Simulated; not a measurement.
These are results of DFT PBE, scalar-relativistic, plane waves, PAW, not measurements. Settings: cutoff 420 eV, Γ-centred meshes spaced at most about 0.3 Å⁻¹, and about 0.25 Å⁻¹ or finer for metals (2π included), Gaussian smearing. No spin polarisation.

These are static total energies at zero pressure.

Two relaxed structures of Zr2BN3:

1.

```
Zr B N
1.0
     5.64076    0.00000    0.00000
    -2.82038    4.88504    0.00000
     0.00000    0.00000    2.96122
Zr B N
2 1 3
Direct
  0.33333 0.66667 0.00000
  0.66667 0.33333 0.00000
  0.00000 0.00000 0.00000
  0.50000 0.00000 0.50000
  0.50000 0.50000 0.50000
  0.00000 0.50000 0.50000
```

2.

```
Zr B N
1.0
     3.05205    0.00000    0.00000
    -1.52603    2.64315    0.00000
     0.00000    0.00000    7.55059
Zr B N
2 1 3
Direct
  0.33333 0.66667 0.67699
  0.66667 0.33333 0.32301
  0.00000 0.00000 0.00000
  0.33333 0.66667 0.12663
  0.66667 0.33333 0.87337
  0.00000 0.00000 0.50000
```

Question: Which form is favoured at zero pressure, and by what margin per atom?

Answer: Cell 2 is lower, by 258 meV/atom. Cell 1 has space group P6/mmm (No. 191), 13.6 Å³/atom and no gap on its mesh; cell 2 has Zr and B ordered on rock salt sites, space group P-3m1 (No. 164), 10.2 Å³/atom and no gap. The shortest distance is 2.20 Å (Zr–N) in cell 1 and 2.00 Å (B–N) in cell 2. The denser one is the lower, and pressure would at first widen the difference. In cell 1, around Zr lie 6 N at 2.20 Å, 2 Zr at 2.96 Å, 3 Zr at 3.26 Å and 3 B at 3.26 Å; B has 2 B at 2.96 Å, 12 N at 3.19 Å and 6 Zr at 3.26 Å; around N lie 4 Zr at 2.20 Å, 6 N at 2.82–2.96 Å and 4 B at 3.19 Å. In cell 2, Zr has 6 N at 2.21–2.30 Å, 3 B at 3.01 Å and 9 Zr at 3.05–3.20 Å; B is surrounded by 6 N at 2.00 Å; N on a site of symmetry 3m has 3 B at 2.00 Å, 3 Zr at 2.30 Å and 3 N at 2.60 Å; 1 more site not described. Both come from invented guesses. The lowest form computed isn't among them: it has space group Amm2 (No. 38), 10.9 Å³/atom and lies 0.70 eV/atom below the best shown.

Cells relaxed within their symmetry can be saddle points. Some candidate types were left out of the draw beforehand, so a known form may be missing.
